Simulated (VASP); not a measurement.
RbCrF3, 5 atoms in the cell. Symmetry: Pm-3m, No. 221, cubic system. Conventional cell: a = 4.246 Å, b = 4.246 Å, c = 4.246 Å, α = 90.00°, β = 90.00°, γ = 90.00°. Rb (site symmetry m-3m) is surrounded by 12 F at 3.00 Å. Around F (site symmetry 4/mmm) lie 2 Cr at 2.12 Å. Cr (site symmetry m-3m) has 6 F at 2.12 Å as nearest neighbours. The cell was built by a generator and needn't be a form met in nature.

```yaml
Program: VASP 6.6.1
Task: single point
Functional: r2SCAN
Potentials_or_basis: VASP PAW PBE potentials, release 64 (Rb_sv, F, Cr_pv)
Cutoff: 520 eV
k_mesh: 6 × 6 × 6
Occupations: tetrahedron
Spin: no spin polarisation
Hubbard_terms: Cr d U = 5.18 eV
Dipole_correction: no
Further_INCAR_settings: ALGO = Normal; EDIFF = 1e-06; NBANDS = 29
```

Potentials or basis: VASP PAW PBE potentials, release 64 (Rb_sv, F, Cr_pv).

Launch:

```bash
$ cat potpaw_PBE.64/Rb_sv/POTCAR potpaw_PBE.64/F/POTCAR potpaw_PBE.64/Cr_pv/POTCAR > POTCAR
$ cp INCAR.step1 INCAR
$ mpirun -np 1 vasp_std > vasp.out
$ cp INCAR.step2 INCAR
$ mpirun -np 1 vasp_std > vasp.out
```

Hardware: 1 thread of Intel(R) Xeon(R) Platinum 8488C (Sapphire Rapids), with other jobs on the host.

Question: How long does it take, and how much memory?

Answer: It took 75 s on 1 thread of Intel(R) Xeon(R) Platinum 8488C (Sapphire Rapids) (shared host), peak memory 0.21 GiB. Counts: scf iterations 11, k points 20.
